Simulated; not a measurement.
An input:

```yaml
crystal:
  lattice:
    - [0.0, 1.8823438477, 1.8823438477]
    - [1.8823438477, 0.0, 1.8823438477]
    - [1.8823438477, 1.8823438477, 0.0]
  atoms:
    - { symbol: Fe, position: [0.0, 0.0, 0.0], spin: 2.687 }
hamiltonian:
  xc: revpbe
  pseudopotentials:
    kind: paw
    paw:
      Fe: "pseudopotentials/Fe.paw"
basis:
  ecutwfc: 420
  fft_grid_basis: typed
kpoints:
  mp_grid: { grid: [17, 17, 17], shift: [0, 0, 0] }
magnetization:
  spin_polarized: true
scf:
  occupations: { method: fermi_dirac, width: 0.05 }
  lower_state_search: "off"
output:
  stress: true
```

and its output:

```
Engine: dft, aarch64-unknown-linux-gnu
Pseudopotentials: kind: paw
Pseudopotential: Fe, paw, valence charge 16, recommended cutoff 420 eV (normal) 
Functional definition: revPBE
  parameter kappa = 1.245
  parameter beta = 0.06672455060314922
  exchange = pbe_x(kappa = kappa, mu = beta*pi^2/3)
  correlation = pbe_c(beta = beta)
Crystal: 1 atoms, lattice volume = 13.339 Å³
Basis set: ecut = 420 eV, 259 PW (Γ)
Bands: 14, of which v1, the nominal top of the filled ones, is band 8 counted from 1 (7 counted from 0)
Symmetry: 48 space group operations
Space group: Fm-3m (ITA 225), of the structure as read, at distance tolerance 2.4e-5 Å
Magnetic group: BNS 225.116 (UNI 1618), of the structure as read, at distance tolerance 2.4e-5 Å
k-points: 165 of 4913
Non-local potential: Fe, projectors of the file, l = 0: 3, l = 1: 2, l = 2: 3, l = 3: 1
PAW form: soft (Blöchl's): semilocal exchange-correlation on the pseudo side does not see the compensation charge
PAW frozen core: Fe, regenerated for the run's functional, and the local potential with it (the file was generated under x = pbe(κ = 0.804, μ = 0.2195149727645171), c = pbe(β = 0.06672455060314922))
PAW one-centre angular grid: Fe, 590 points (default); XC on 64 Gauss nodes
Initial density: superposition of atomic densities (chi_scale 0.1, normalization cell)
Starting moments: Σ|m| = 2.687 μB on 1 of 1 site
Initial wavefunctions: pseudopotential atomic-orbital guess
Functional: x = revpbe(κ = 1.245, μ = 0.2195149727645171), c = pbe(β = 0.06672455060314922)
iter 1 solved again at ethr=5.11e-4 eV; its pass at ethr=3.10e-3 eV (dr2=8.17e-2 eV) is discarded
SCF iter   1: F=—  HF=-4483.511745 eV  |F-HF|=—  |Δ(HF+E_count)|=         —  Δρ=4.46e-2 (↑1.48e-2 ↓4.46e-2)  dr2=8.19e-2  dr2_m=1.00e-1  M=2.669 μB ∫|m|=2.684 μB  β_m=1.00  ethr=5.11e-4  ⟨swp⟩=1.0  Hψ=28919  notcnv=0
SCF iter   2: F=—  HF=-4483.599646 eV  |F-HF|=—  |Δ(HF+E_count)|=   8.79e-2  Δρ=1.56e-2 (↑1.14e-2 ↓1.56e-2)  dr2=5.99e-3  dr2_m=1.74e-2  M=2.668 μB ∫|m|=2.756 μB  β_m=1.00  ethr=5.11e-4  ⟨swp⟩=3.3  Hψ=9033  notcnv=0
SCF iter   3: F=—  HF=-4483.637649 eV  |F-HF|=—  |Δ(HF+E_count)|=   3.80e-2  Δρ=8.20e-3 (↑4.43e-3 ↓8.20e-3)  dr2=4.90e-3  dr2_m=2.14e-3  M=2.671 μB ∫|m|=2.792 μB  β_m=1.00  ethr=3.75e-5  ⟨swp⟩=2.0  Hψ=9100  notcnv=0  defer=54
SCF iter   4: F=—  HF=-4483.673412 eV  |F-HF|=—  |Δ(HF+E_count)|=   3.58e-2  Δρ=3.30e-3 (↑3.30e-3 ↓9.92e-4)  dr2=5.02e-4  dr2_m=5.38e-4  M=2.677 μB ∫|m|=2.811 μB  β_m=0.30  ethr=3.06e-5  ⟨swp⟩=2.1  Hψ=8279  notcnv=0  defer=83
Mixer restart at iter 4: flushing history
spin-set hold released at iteration 4 (site moments contracting): the magnetisation degrees of freedom join the quasi-Newton model from the next iteration; the mixer history was flushed
SCF iter   5: F=—  HF=-4483.700955 eV  |F-HF|=—  |Δ(HF+E_count)|=   2.75e-2  Δρ=2.93e-3 (↑2.93e-3 ↓2.11e-3)  dr2=5.85e-5  dr2_m=7.71e-4  M=2.682 μB ∫|m|=2.820 μB  β_m=0.65  ethr=3.14e-6  ⟨swp⟩=2.1  Hψ=6420  notcnv=0  defer=83
SCF iter   6: F=—  HF=-4483.729958 eV  |F-HF|=—  |Δ(HF+E_count)|=   2.90e-2  Δρ=4.75e-3 (↑4.75e-3 ↓5.13e-4)  dr2=2.00e-3  dr2_m=6.62e-4  M=2.698 μB ∫|m|=2.850 μB  β_m=0.64  ethr=3.66e-7  ⟨swp⟩=3.1  Hψ=10328  notcnv=0  defer=84
SCF iter   7: F=—  HF=-4483.729719 eV  |F-HF|=—  |Δ(HF+E_count)|=   2.39e-4  Δρ=2.97e-3 (↑4.60e-4 ↓2.97e-3)  dr2=9.38e-4  dr2_m=2.35e-4  M=2.702 μB ∫|m|=2.854 μB  β_m=0.65  ethr=3.66e-7  ⟨swp⟩=2.4  Hψ=9690  notcnv=0  defer=97
SCF iter   8: F=—  HF=-4483.729617 eV  |F-HF|=—  |Δ(HF+E_count)|=   1.01e-4  Δρ=1.07e-3 (↑1.34e-4 ↓1.07e-3)  dr2=1.18e-4  dr2_m=3.15e-5  M=2.702 μB ∫|m|=2.856 μB  β_m=0.82  ethr=3.66e-7  ⟨swp⟩=2.1  Hψ=7297  notcnv=0  defer=97
SCF iter   9: F=—  HF=-4483.729608 eV  |F-HF|=—  |Δ(HF+E_count)|=   9.35e-6  Δρ=2.69e-4 (↑3.15e-5 ↓2.69e-4)  dr2=7.01e-6  dr2_m=2.08e-6  M=2.702 μB ∫|m|=2.858 μB  β_m=0.91  ethr=3.66e-7  ⟨swp⟩=1.6  Hψ=5399  notcnv=0  defer=97
iter 10 did not close the SCF: its close was put off for a magnetic moment that had not settled (scf_convergence_deferred on its scf_iter line)
SCF iter  10: F=-4483.729607 eV  HF=-4483.729607 eV  |F-HF|=3.67e-8  |Δ(HF+E_count)|=   4.16e-7  Δρ=3.16e-5 (↑5.87e-6 ↓3.16e-5)  dr2=6.72e-8  dr2_m=4.29e-8  M=2.702 μB ∫|m|=2.858 μB  β_m=0.94  ethr=6.25e-10  ⟨swp⟩=3.2  Hψ=16534  notcnv=0
SCF iter  11: F=-4483.729607 eV  HF=-4483.729607 eV  |F-HF|=1.06e-9  |Δ(HF+E_count)|=   1.17e-8  Δρ=3.40e-6 (↑6.29e-7 ↓3.40e-6)  dr2=1.27e-9  dr2_m=2.70e-10  M=2.702 μB ∫|m|=2.858 μB  ethr=4.20e-10  ⟨swp⟩=2.1  Hψ=13383  notcnv=0
SCF 1 converged in 11 iterations: F = -4483.729607 eV  dr2 = 1.27e-9
SCF converged after 11 iterations
Magnetization: 2.7021 μB (9.3511 up, 6.6489 down)
Absolute magnetization: 2.8580 μB (∫|ρ↑−ρ↓|, with the PAW one-centre terms)
Spin contamination: 0.0617 ħ² per cell (⟨S²⟩ above its minimum at these occupations)
Per-site moments (μB) at R_I (Å): [(2.772725744090704, 1.0980899318675947)]
Free energy (F): -4483.729607 eV
Harris-Foulkes:  -4483.729607 eV  (|F-HF|=1.06e-9)
Internal energy: -4483.720605 eV  (E = F + TS)
E sigma→0 (E₀):  -4483.725106 eV
Entropy (-TS):   -0.009003 eV (-9.003 meV/atom)
Fermi energy:    15.642905 eV
--- Per-component energies (eV) ---
  E_band       = -259.923913
  E_kinetic    = 345.524111
  E_local      = -2260.141837  (includes V_loc(G=0)·N_el)
  E_nonlocal   = 221.426689
  E_hartree    = 941.876672
  E_xc         = -116.215062
  E_vxc        = -149.328432  (∫ρ·V_xc dr)
  E_paw        = -1371.453652  (= ΣΔE_a)
  E_vpaw       = -301.160842  (= ΣTr[D̂ρ^β])
  E_aug_tail   = 0.000841  (compensation charges beyond the density's cutoff)
  E_ewald      = -2244.704051
  E_core_change = -0.034316  (= ΣΔE_core)
  E_smearing   = -0.009003  (= −TS)
  E_closure    = 0.000000  (closes the sum)
  Σ components = -4483.729607   (vs F -4483.729607, Δ=0.00e0)
--- Stress (GPa, compression-positive) ---
      -10.409287       0.000000      -0.000000
       -0.000000     -10.409287       0.000000
       -0.000000       0.000000     -10.409287
  P = ⅓ Tr σ = -10.4093 GPa (-104.093 kbar)
```

Cost: the revPBE equation of state behind this needed 3.2 s (wall time) on 2 threads (processor not recorded). The program was a development build.
